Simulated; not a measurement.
Below is a relaxed structure of SiSn2. The cell was found from a structure generator's guess, not taken from experiment.

Computed with an electronic-structure code, DFT PBE, scalar-relativistic, plane waves, PAW. Cutoff 420 eV, Γ-centred mesh, Gaussian smearing, no spin polarisation.

```
Si Sn
1.0
     6.26312    0.00000    0.00000
     0.00000    7.31177    0.00000
     0.00000    0.00000    3.28944
Si Sn
2 4
Cartesian
  0.0000 0.0000 0.0000
  3.1316 3.6559 1.6447
  1.0505 2.5813 0.0000
  5.2126 4.7305 0.0000
  4.1821 1.0746 1.6447
  2.0810 6.2372 1.6447
```

Formation energies are uncorrected and refer to the elements' standard structures at the same level. The references include grey tin.

Question: What space group does it have?

Answer: Pnnm (No. 58). Conventional cell: a = 6.263 Å, b = 7.312 Å, c = 3.289 Å. Around Si lie 6 Sn at 2.79–2.86 Å and 2 Si at 3.29 Å; around Sn lie 3 Si at 2.79–2.86 Å, 1 Sn at 3.01 Å and 2 Sn at 3.29 Å.

Question: What is its formation energy per atom?

Answer: +0.27 eV/atom. It can't be a ground state, since the elements alone are lower.

Question: Is it a metal?

Answer: Yes, bands cross the Fermi level on the 6×6×10 mesh.

Question: From what recipe could a structure generator have reached it?

Answer: One such recipe: species swapped into a database cell of FeAs2 (Pnnm, No. 58). Other recipes can lead to the same cell.

The last run used a 6×6×10 mesh (in the run's order of axes) for its 6-atom cell and Gaussian smearing of 0.10 eV. Symmetry constrained the relaxation, so the result can be a saddle point. Another cell of the same search, in P-3m1, lies 155 meV/atom lower, so this cell isn't the stable form at this level.

Cost: 3 of the runs behind this (PBE cell relaxation; inputs of 6 atoms) took 19 s to 2.8 min of wall time each, on one thread of Intel Xeon Platinum 8488C (Sapphire Rapids). Launch command: `dft run input.yaml --threads 1 --pin off --max-ram 2560MiB --backend cpu --events-out ev --progress --plain --runs-dir out`. The hosts were shared, and the program was a development build.
